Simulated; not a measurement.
Method: DFT PBE, scalar-relativistic, plane waves, PAW. Settings: cutoff 420 eV, Γ-centred meshes spaced at most about 0.3 Å⁻¹, and about 0.25 Å⁻¹ or finer for metals (2π included), Gaussian smearing. Collinear spin in cells that started with moments and kept them past the coarse steps, no spin elsewhere.

These are static total energies at zero pressure.

Two relaxed structures of AlCo:

A. (site moments under 0.1 μB)

```
Al Co
1.0
     0.00000    2.39409    2.39409
     2.39409    0.00000    2.39409
     2.39409    2.39409    0.00000
Al Co
1 1
Direct
  0.00000 0.00000 0.00000
  0.50000 0.50000 0.50000
```

B. (site moments Co 0.7 (×2) μB)

```
Al Co
1.0
     3.74919    0.00000    0.00000
    -1.87460    3.24690    0.00000
     0.00000    0.00000    4.70786
Al Co
2 2
Direct
  0.33333 0.66667 0.25000
  0.66667 0.33333 0.75000
  0.00000 0.00000 0.50000
  0.00000 0.00000 0.00000
```

Question: Which is lower in energy, and by how much?

Answer: B is lower, by 272 meV/atom. A has the rock salt type, space group Fm-3m (No. 225), 13.7 Å³/atom and no gap on its mesh; B has the nickel arsenide type, space group P6_3/mmc (No. 194), 14.3 Å³/atom and no gap. Counting all near atoms (those within 1.25 times the shortest distance at each site), A has Al 6, Co 6 and B has Al 6, Co 8. Their magnetic states differ too, which can make part of the margin. The lower one is the more open, so pressure narrows the difference. Both come from invented guesses. A third cell relaxed alike, in Pm-3m, lies 0.57 eV/atom below the lower of the two.

The magnetic state reached may not be the lowest. Cells relaxed within their symmetry can be saddle points. Some structure types and database cells were kept out of the candidates from the start, so a known form may be missing.

Run times: 3 of the runs behind this (PBE cell relaxation; inputs of 2 to 4 atoms) took 49 to 89 s of wall time each, on one thread of Arm Neoverse V2. Launch command: `dft run input.yaml --threads 1 --pin off --max-ram 2560MiB --backend cpu --events-out ev --progress --plain --runs-dir out`. The hosts were shared, and the program was a development build.
